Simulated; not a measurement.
## From the elastic tensor of La₃YO₆ to moduli and sound speeds

These are results of DFT PBE, scalar-relativistic, plane waves, PAW, not measurements. Cutoff 420 eV, 6×6×6 k-points (Γ-centred), fixed occupations. No spin polarisation.

Space group R3 (No. 146), trigonal, a = 6.140 Å, c = 15.614 Å. La on its first site is surrounded by 3 O at 2.38 Å, 3 O at 2.52 Å, 4 La at 3.51–3.67 Å, 3 La at 3.93 Å, 6 O at 4.08–4.14 Å, 1 La at 4.26 Å and 6 Y at 4.34–4.46 Å; La on its second site is surrounded by 3 O at 2.39 Å, 3 O at 2.54 Å, 1 La at 3.51 Å and 3 Y at 3.63 Å; La on its third site is surrounded by 6 O at 2.41–2.53 Å, 1 Y at 3.44 Å, 3 La at 3.67 Å, 6 O at 3.95–4.01 Å and 3 Y at 3.96 Å; around Y lie 6 O at 2.28–2.35 Å, 4 La at 3.44–3.63 Å, 3 La at 3.96 Å, 6 O at 4.21–4.26 Å and 7 La at 4.34–4.46 Å; around O on its first site lie 1 Y at 2.28 Å and 3 La at 2.41–2.54 Å; around O on its second site lie 1 Y at 2.35 Å and 3 La at 2.38–2.53 Å.

It was reached by relaxing an invented guess, and it needn't be the stable form of this composition.

Relaxed-ion constants (GPa, on the Cartesian axes of the calculation):
C11 = 209.8, C12 = 114.5, C13 = 70.9, C14 = 6.4, C15 = 4.0, C22 = 209.8, C23 = 70.9, C24 = -6.4, C25 = -4.0, C33 = 118.0, C44 = 43.5, C46 = -4.0, C55 = 43.5, C56 = 6.4, C66 = 47.7 GPa; the others vanish.

Density 5.880 g/cm³; 10 atoms in 169.90 Å³.

With S = C⁻¹: B_V = (C11+C22+C33+2(C12+C13+C23))/9, G_V = (C11+C22+C33−C12−C13−C23+3(C44+C55+C66))/15, 1/B_R = S11+S22+S33+2(S12+S13+S23), 15/G_R = 4(S11+S22+S33−S12−S13−S23)+3(S44+S55+S66); Hill is their mean. Then v_l = √((B+4G/3)/ρ), v_t = √(G/ρ), v_m = [(2/v_t³+1/v_l³)/3]^(−1/3) and Θ = (ħ/k_B)·v_m·(6π²n/V)^(1/3) for n atoms in the volume V; E = 9BG/(3B+G), ν = (3B−2G)/(2(3B+G)) and A^U = 5G_V/G_R + B_V/B_R − 6.

```
Bulk modulus, Voigt / Reuss / Hill          : 116.7 / 102.0 / 109.3 GPa
Shear modulus, Voigt / Reuss / Hill         : 45.7 / 43.4 / 44.5 GPa
Young's modulus                             : 118 GPa
Poisson ratio                               : 0.321
Pugh ratio B/G                              : 2.45 (over 1.75, the rule of thumb for ductile)
Universal anisotropy index                  : 0.41
Longitudinal and transverse sound speeds    : 5357 and 2753 m/s
Debye temperature from the mean sound speed : 357 K
```

Timing: a run of the PBE elastic-constant calculation behind this (10 atoms in its input) took 8.8 min on 4 threads of Intel Xeon 6975P-C (Granite Rapids), with a peak memory of 1.2 GiB. Command: `dft run input.yaml --threads 4 --pin off --max-ram 8192MiB --backend cpu --events-out ev --progress --plain --runs-dir out`. The host was shared with other jobs. The program was a development build.
